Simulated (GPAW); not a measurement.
**GePd: single point with r2SCAN**

GePd:

```
Ge Pd
1.0
     3.17167    0.00000    0.00000
     0.00000    3.17167    0.00000
     0.00000    0.00000    3.17167
Ge Pd
1 1
Direct
  0.00000 0.00000 0.00000
  0.50000 0.50000 0.50000
```

The cell was built by a generator and needn't be a form met in nature.

```yaml
Program: GPAW 26.7.0
Task: single point
Functional: r2SCAN
Potentials_or_basis: GPAW PAW data sets (gpaw-data 1.2.1)
Cutoff: 600 eV
Basis: pw
k_mesh: 8 × 8 × 8
Occupations: fermi-dirac, width 0.05 eV
Spin: no spin polarisation
Maxiter: 150
```

- Pressure: -3.2 GPa
- Band gap on the k mesh: none (metal or under the smearing width)

Levels at points of the mesh, in eV from the Fermi level:
```tsv
k point	band 8	band 9	band 10	band 11	band 12	band 13
(0.00, 0.00, 0.00)	-2.46	-2.46	2.36	2.36	2.36	6.99
(0.50, 0.00, 0.00)	-3.70	-2.38	-1.25	6.58	6.58	8.42
(0.50, 0.50, 0.00)	-3.12	-3.12	-1.75	-0.46	2.49	5.67
(0.50, 0.50, 0.50)	-1.70	-1.70	3.30	3.30	3.30	3.35
```

Run time: 43 s on 1 thread of Arm Neoverse V1, on a shared host, peak memory 0.26 GiB.

Caveat: the PAW data sets were made with another functional, which shifts forces and pressure a little.
